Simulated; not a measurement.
An input:

```yaml
crystal:
  lattice:
    - [2.4451031932, 0.0, 0.0]
    - [-1.2225515966, 2.1175214801, 0.0]
    - [0.0, 0.0, 8.0100415225]
  atoms:
    - { symbol: Ni, position: [1.0, 1.0, 0.0] }
    - { symbol: Ni, position: [1.0, 1.0, 0.5] }
    - { symbol: Ni, position: [0.3333333333, 0.6666666667, 0.25] }
    - { symbol: Ni, position: [0.6666666667, 0.3333333333, 0.75] }
hamiltonian:
  xc: pbesol
  pseudopotentials:
    kind: paw
    paw:
      Ni: "pseudopotentials/Ni.paw"
basis:
  ecutwfc: 420
  fft_grid_basis: typed
kpoints:
  mp_grid: { grid: [19, 19, 5], shift: [0, 0, 0] }
magnetization:
  spin_polarized: false
scf:
  occupations: { method: fermi_dirac, width: 0.1 }
```

Terminal output

```
Warning: the record states the generating functional pbe (its physics header spells it `PBE`), which answers neither for hamiltonian.xc's functional nor for the pbesol family's — results may be inconsistent (PPs are generated against a specific XC)
Engine: dft, aarch64-unknown-linux-gnu
Pseudopotentials: kind: paw
Pseudopotential: Ni, paw, valence charge 18, recommended cutoff 420 eV (normal) 
Functional definition: PBEsol
  exchange = pbesol_x
  correlation = pbesol_c
Crystal: 4 atoms, lattice volume = 41.472 Å³
Basis set: ecut = 420 eV, 777 PW (Γ)
Bands: 44, of which v1, the nominal top of the filled ones, is band 36 counted from 1 (35 counted from 0)
Symmetry: 24 space group operations
Space group: P63/mmc (ITA 194), of the structure as read, at distance tolerance 3.5e-5 Å
k-points: 120 of 1805
Non-local potential: Ni, projectors of the file, l = 0: 3, l = 1: 2, l = 2: 3, l = 3: 1
PAW form: soft (Blöchl's): semilocal exchange-correlation on the pseudo side does not see the compensation charge
PAW frozen core: Ni, regenerated for the run's functional, and the local potential with it (the file was generated under x = pbe(κ = 0.804, μ = 0.2195149727645171), c = pbe(β = 0.06672455060314922))
PAW one-centre angular grid: Ni, 590 points (default); XC on 64 Gauss nodes
Initial density: superposition of atomic densities (neutral atoms: chi_scale 0, normalization atom), corrected by the library's trained network
Initial wavefunctions: pseudopotential atomic-orbital guess
Functional: x = pbesol(κ = 0.804, μ = 0.12345679012345678), c = pbesol(β = 0.046)
SCF iter   1: F=—  HF=-23219.864318 eV  |F-HF|=—  |Δ(HF+E_count)|=         —  Δρ=2.72e-2  dr2=1.62e-1  ethr=1.77e-3  ⟨swp⟩=5.3  Hψ=16295  notcnv=0  defer=64
SCF iter   2: F=—  HF=-23219.835580 eV  |F-HF|=—  |Δ(HF+E_count)|=   2.87e-2  Δρ=6.45e-3  dr2=1.09e-2  ethr=2.25e-4  ⟨swp⟩=2.6  Hψ=10752  notcnv=0  defer=137
SCF iter   3: F=—  HF=-23219.833581 eV  |F-HF|=—  |Δ(HF+E_count)|=   2.00e-3  Δρ=2.01e-3  dr2=1.36e-3  ethr=1.51e-5  ⟨swp⟩=1.2  Hψ=5303  notcnv=0  defer=137
SCF iter   4: F=—  HF=-23219.833255 eV  |F-HF|=—  |Δ(HF+E_count)|=   3.26e-4  Δρ=3.89e-4  dr2=2.58e-5  ethr=1.88e-6  ⟨swp⟩=2.0  Hψ=6834  notcnv=0  defer=137
SCF iter   5: F=—  HF=-23219.833290 eV  |F-HF|=—  |Δ(HF+E_count)|=   3.50e-5  Δρ=2.59e-4  dr2=2.12e-5  ethr=3.58e-8  ⟨swp⟩=2.0  Hψ=8412  notcnv=0  defer=137
SCF iter   6: F=—  HF=-23219.833288 eV  |F-HF|=—  |Δ(HF+E_count)|=   1.58e-6  Δρ=6.53e-5  dr2=1.57e-6  ethr=2.95e-8  ⟨swp⟩=1.0  Hψ=5143  notcnv=0  defer=137
SCF iter   7: F=—  HF=-23219.833288 eV  |F-HF|=—  |Δ(HF+E_count)|=   8.44e-8  Δρ=1.65e-5  dr2=1.22e-7  ethr=2.18e-9  ⟨swp⟩=2.1  Hψ=7600  notcnv=0  defer=137
SCF iter   8: F=-23219.833288 eV  HF=-23219.833288 eV  |F-HF|=2.07e-9  |Δ(HF+E_count)|=   1.66e-8  Δρ=5.35e-6  dr2=2.43e-9  ethr=1.39e-10  ⟨swp⟩=2.2  Hψ=10314  notcnv=0
SCF 1 converged in 8 iterations: F = -23219.833288 eV  dr2 = 2.43e-9
SCF converged after 8 iterations
Free energy (F): -23219.833288 eV
Harris-Foulkes:  -23219.833288 eV  (|F-HF|=2.07e-9)
Internal energy: -23219.483115 eV  (E = F + TS)
E sigma→0 (E₀):  -23219.658202 eV
Entropy (-TS):   -0.350173 eV (-87.543 meV/atom)
Fermi energy:    18.973950 eV
--- Per-component energies (eV) ---
  E_band       = -1068.526068
  E_kinetic    = 1133.806283
  E_local      = -13427.067604  (includes V_loc(G=0)·N_el)
  E_nonlocal   = 2544.559570
  E_hartree    = 5604.623367
  E_xc         = -339.572452
  E_vxc        = -439.526125  (∫ρ·V_xc dr)
  E_paw        = -6377.405857  (= ΣΔE_a)
  E_vpaw       = -2089.544744  (= ΣTr[D̂ρ^β])
  E_aug_tail   = 0.001958  (compensation charges beyond the density's cutoff)
  E_ewald      = -12359.217536
  E_core_change = 0.789155  (= ΣΔE_core)
  E_smearing   = -0.350173  (= −TS)
  E_closure    = 0.000000  (closes the sum)
  Σ components = -23219.833288   (vs F -23219.833288, Δ=0.00e0)
```

Timing: the run behind this (4 atoms in its input) took 5.7 s (wall time) on 2 threads of Arm Neoverse V1. The host was shared, and the program was a development build.
